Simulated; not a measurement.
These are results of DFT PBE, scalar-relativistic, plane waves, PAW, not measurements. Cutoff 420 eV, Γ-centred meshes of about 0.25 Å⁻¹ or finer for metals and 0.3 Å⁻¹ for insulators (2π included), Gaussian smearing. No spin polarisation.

These are static total energies at zero pressure.

Two relaxed structures of NbAl₄F₃:

1.

```
Al Nb F
1.0
     2.85901    0.00000    0.00000
     0.00000    3.71563    6.63763
     0.00000   -3.71563    6.63763
Al Nb F
4 1 3
Direct
  0.50000 0.40303 0.40303
  0.00000 0.31581 0.96681
  0.00000 0.96681 0.31581
  0.50000 0.75993 0.75993
  0.00000 0.58131 0.58131
  0.00000 0.85024 0.85024
  0.50000 0.13348 0.48940
  0.50000 0.48940 0.13348
```

2.

```
Al Nb F
1.0
     3.68741    0.00000    0.00000
     0.00000    3.68741    0.00000
     0.00000    0.00000   11.46660
Al Nb F
4 1 3
Direct
  0.00000 0.00000 0.03740
  0.00000 0.00000 0.69037
  0.00000 0.50000 0.48183
  0.50000 0.00000 0.48183
  0.50000 0.50000 0.65459
  0.00000 0.00000 0.18211
  0.00000 0.50000 0.00094
  0.50000 0.00000 0.00094
```

Task: Which form is favoured at zero pressure, and by what margin per atom?

Result: Cell 2 is lower, by 158 meV/atom. Cell 1 has space group Amm2 (No. 38), 17.6 Å³/atom and no gap on its mesh; cell 2 has space group P4mm (No. 99), 19.5 Å³/atom and no gap. Counting F atoms around Al and Nb (those within 1.25 times the shortest such distance or 1.15 times the sum of covalent radii, 1.27 where that leaves under three; a plus sign parts nearer from farther groups; the shortest distance is added where it exceeds 1.18 times the sum of covalent radii; a slash parts the counts of unlike sites), cell 1 has Nb 1+8 from 3.6 Å, Al 2/2 from 2.7 Å and cell 2 has Nb 4 from 4.4 Å, Al 2 from 3.9 Å/4 from 4.0 Å/1+4. In cell 1, Al on a site of symmetry mm2 is surrounded by 2 F at 1.80 Å and 2 Nb at 2.76 Å; Nb has 2 Al at 2.55 Å, 4 Al at 2.76–2.77 Å and 2 Nb at 2.86 Å; F on a site of symmetry mm2 has 2 Al at 1.87 Å; 3 more sites not described. In cell 2, around Al on a site of symmetry 4mm lie 1 F at 1.66 Å and 4 F at 1.89 Å; Nb has 8 Al at 2.64–2.71 Å; F on a site of symmetry 4mm is surrounded by 1 Al at 1.66 Å; 3 more sites not described. Both come from trial cells of a structure search.

Weakly bound directions are ill-defined at this level, which has no dispersion term (P4mm), and this can change margins and order among such cells. The zero gap of P4mm may come from the functional, which often closes small gaps, or the cell may be a true semimetal. Cell 2 has imaginary phonons (to 121i cm⁻¹), so it is a saddle point at this level. Other cells relaxed within their symmetry can be saddle points.

Wall-clock times, where recorded: PBE cell relaxation (2 runs, 8 atoms), 3.7 to 6.1 min each on one thread; PBE phonon run, 10 min on 3 threads. They ran on Arm Neoverse V1. Launch command of the longest: `dft run input.yaml --threads 3 --pin off --max-ram 7680MiB --backend cpu --events-out ev --progress --plain --runs-dir out`. This isn't a like-for-like benchmark. The hosts were shared with other jobs. The program was a development build.
